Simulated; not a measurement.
A free-standing honeycomb monolayer of GaAs, relaxed with r2SCAN in a PAW code. In-plane lattice: a = 3.994 Å, b = 3.994 Å, γ = 120.0°; thickness between the outer nuclei 0.52 Å. Around Ga lie 3 As at 2.36 Å; around As lie 3 Ga at 2.36 Å.

The axes x, y and z are those of this cell:
```xyz
2
Lattice="3.9939 0.0000 0.0000 -1.9970 3.4588 0.0000 0.0000 0.0000 24.6000" Properties=species:S:1:pos:R:3 pbc="T T F"
Ga    0.0000    2.3059    7.9420
As    1.9970    1.1529    8.4580
```
The sheet repeats along a and b alone.

Unstrained: PBE gives an indirect gap of 1.204 eV, from K to Γ; the least direct gap is 1.409 eV at Γ. The r2SCAN gap is indirect, 1.673 eV (K to Γ), below the direct gap of 1.880 eV at Γ. The HSE06 gap is indirect, 2.061 eV (K to Γ), below the direct gap of 2.315 eV at Γ. Meshes: PBE 12×12×1, r2SCAN 12×12×1, HSE06 6×6×1. Strains are changes of length per length, and xy shears are angles. After each strain the atoms were relaxed again with r2SCAN within the symmetry that the strain leaves, so tilts or polar shifts that break it weren't tested; points keep the names that they have in the unstrained zone. Note: simulated data, non-magnetic, for a generated structure that need not be the stable one.

Q: Apply uniaxial +4.0 % along y, other directions held. How far does the gap move, against the unstrained cell?

A: PBE: the gap goes from 1.204 to 0.678 eV (-0.526 eV); the edges go from K → Γ to Γ–K (0.98) → Γ. r2SCAN: the gap goes from 1.673 to 1.105 eV (-0.568 eV); the edges go from K → Γ to Γ–K (0.98) → Γ. HSE06: the gap goes from 2.061 to 1.489 eV (-0.572 eV); the edges go from K → Γ to Γ–K (0.98) → Γ. The r2SCAN energy rises by 18.5 meV an atom.

Q: Estimate what xy shear, engineering strain (angle) +2.0 % does to the gap.

A: PBE: the gap goes from 1.204 to 1.195 eV (-0.009 eV); the edges go from K → Γ to (1/3, 0.339, 0) → Γ. r2SCAN: the gap goes from 1.673 to 1.662 eV (-0.011 eV); the edges go from K → Γ to (1/3, 0.339, 0) → Γ. HSE06: the gap goes from 2.061 to 2.050 eV (-0.011 eV); the edges go from K → Γ to (1/3, 0.339, 0) → Γ. The r2SCAN energy rises by 1.7 meV an atom.

Q: Apply in-plane biaxial -5.0 %. How far does the gap move, against the unstrained cell?

A: PBE: the gap goes from 1.204 to 1.359 eV (+0.155 eV); the edges move from K → Γ to Γ → K. r2SCAN: the gap goes from 1.673 to 1.574 eV (-0.099 eV); the edges move from K → Γ to Γ → K. HSE06: the gap goes from 2.061 to 2.044 eV (-0.017 eV); the edges move from K → Γ to Γ → M. The r2SCAN energy rises by 95.4 meV an atom.

Q: Estimate what uniaxial -2.5 % along x, other directions held does to the gap.

A: PBE: the gap goes from 1.204 to 1.482 eV (+0.278 eV); it turns from indirect (K → Γ) to direct (Γ). r2SCAN: the gap goes from 1.673 to 1.960 eV (+0.287 eV); it turns from indirect (K → Γ) to direct (Γ). HSE06: the gap goes from 2.061 to 2.403 eV (+0.342 eV); it turns from indirect (K → Γ) to direct (Γ). The r2SCAN energy rises by 9.1 meV an atom.

Spin-orbit coupling is left out.

Where an edge lies off the special points, it is a point of the mesh or the k point where a search put PBE's edge or least direct gap, reused for the other functionals, whose own edges may lie a little apart.

The meshes of the hybrids are coarse, so their gaps aren't converged to the digits shown.

Wall-clock times with 2 atoms in the input: PBE single point (5 runs), 2.6 to 9.1 s each; r2SCAN single point (5 runs), 4.7 to 18 s each; HSE06 single point (5 runs), 48 s to 2 min each. They ran on 4 threads of Intel Xeon 6975P-C (Granite Rapids). Launch command: `dft run input.yaml --threads 4 --pin off --max-ram 5529MiB --backend cpu --events-out ev --progress --plain --runs-dir out`. This isn't a like-for-like benchmark. The hosts were shared, so the times are rough. The program was a development build.
